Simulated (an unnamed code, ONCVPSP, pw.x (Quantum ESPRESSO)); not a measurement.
molybdenum (Mo): does the ONCV potential hold in the solid?

```json
{
 "Element": "Mo",
 "Generator": "ONCVPSP 4.0.1",
 "Type": "optimised norm-conserving Vanderbilt (ONCV)",
 "Functional": "LDA (Perdew-Wang 92)",
 "Relativity": "scalar-relativistic",
 "Frozen core": "[Ar] 3d10",
 "Valence charge": "14",
 "Reference configuration": "4s2 4p6 4d6",
 "Partial waves": "4s: rc 1.85 bohr, ncon 4, nbas 9, qcut 5.2 1/bohr, 2 projectors, debl 3.9 Ha; 4p: rc 1.85 bohr, ncon 4, nbas 8, qcut 8.1 1/bohr, 2 projectors, debl 2.6 Ha; 4d: rc 2.15 bohr, ncon 4, nbas 8, qcut 6.5 1/bohr, 2 projectors, debl 3.4 Ha",
 "Local potential": "polynomial inside 1.70 bohr (lpopt 5, dvloc0 3 Ha)",
 "Core correction": "Teter function, fcfact 5, rcfact 1.4"
}
```

Atomic tests: cutoffs needed: 15 Ha and 19 Ha (the cutoffs (Ha) at which the residual kinetic energy of the hardest occupied pseudo-wave falls to 1 and 0.1 mHa per electron); ghost test: no bound ghost flagged; no localised positive-energy state flagged; largest excitation error: +23 meV (all-electron minus pseudo) for 4s2 4p6 4d4 5s2, out of 4 test configurations.

Crystal test: bcc Mo in pw.x 7.5, no spin, 15³ k-points, Fermi–Dirac smearing 0.01 Ry, cutoffs 50/200 Ry. The lattice is a test structure that the element need not adopt, and mesh and smearing are coarse.

pw.x input:

```
&control
  calculation='scf', prefix='x', pseudo_dir='./', outdir='./tmp', tstress=.true., disk_io='none'
/
&system
  ibrav=0, nat=1, ntyp=1, ecutwfc=50, ecutrho=200, nbnd=15,
  occupations='smearing', smearing='fd', degauss=0.01
/
&electrons
  conv_thr=1e-09, mixing_beta=0.4, electron_maxstep=70
/
ATOMIC_SPECIES
Mo 1.0 Mo.UPF
CELL_PARAMETERS angstrom
  -1.55592598 1.55592598 1.55592598
  1.55592598 -1.55592598 1.55592598
  1.55592598 1.55592598 -1.55592598
ATOMIC_POSITIONS crystal
Mo 0.0000 0.0000 0.0000
K_POINTS automatic
15 15 15 0 0 0
```

```bash
pw.x < Mo.scf.in > Mo.scf.out
```

Question: How does the run end?

Answer: It converges; the pressure is 2.27 GPa against 0.24 GPa from all-electron LAPW.  The log shows:

```
     charge density cutoff     =     200.0000  Ry
     scf convergence threshold =      1.0E-09
     Exchange-correlation= SLA  PW   NOGX NOGC
     number of k points=   120  Fermi-Dirac smearing, width (Ry)=  0.0100
     iteration #  1     ecut=    50.00 Ry     beta= 0.40
     total energy              =    -146.77570056 Ry
     estimated scf accuracy    <       0.19269675 Ry
     iteration #  2     ecut=    50.00 Ry     beta= 0.40
     total energy              =    -146.78233317 Ry
     estimated scf accuracy    <       0.02175581 Ry
     iteration #  3     ecut=    50.00 Ry     beta= 0.40
     total energy              =    -146.78438182 Ry
     estimated scf accuracy    <       0.00145640 Ry
     iteration #  4     ecut=    50.00 Ry     beta= 0.40
     total energy              =    -146.78450490 Ry
     estimated scf accuracy    <       0.00005397 Ry
     iteration #  5     ecut=    50.00 Ry     beta= 0.40
     total energy              =    -146.78451551 Ry
     estimated scf accuracy    <       0.00000171 Ry
     iteration #  6     ecut=    50.00 Ry     beta= 0.40
     total energy              =    -146.78451562 Ry
     estimated scf accuracy    <       0.00000002 Ry
     iteration #  7     ecut=    50.00 Ry     beta= 0.40
     total energy              =    -146.78451561 Ry
     estimated scf accuracy    <       0.00000001 Ry
     iteration #  8     ecut=    50.00 Ry     beta= 0.40
     the Fermi energy is    21.8775 ev
!    total energy              =    -146.78451561 Ry
     estimated scf accuracy    <          2.4E-10 Ry
     smearing contrib. (-TS)   =      -0.00302473 Ry
     The total energy is F=E-TS. E is the sum of the following terms:
     one-electron contribution =     -16.42670157 Ry
     hartree contribution      =      17.85179653 Ry
     xc contribution           =     -26.91010747 Ry
     ewald contribution        =    -121.29647837 Ry
     convergence has been achieved in   8 iterations
          total   stress  (Ry/bohr**3)                   (kbar)     P=       22.70
     Message from routine punch:
     Nothing written, as per user request (disk_io='none')
```

One of the runs behind this, made with ONCVPSP, took 6.4 s on one thread of Intel Xeon Platinum 8259CL. Launch command: `oncvpsp.x < Mo.dat > Mo.out`. The machine was shared with other jobs, which can slow a run.
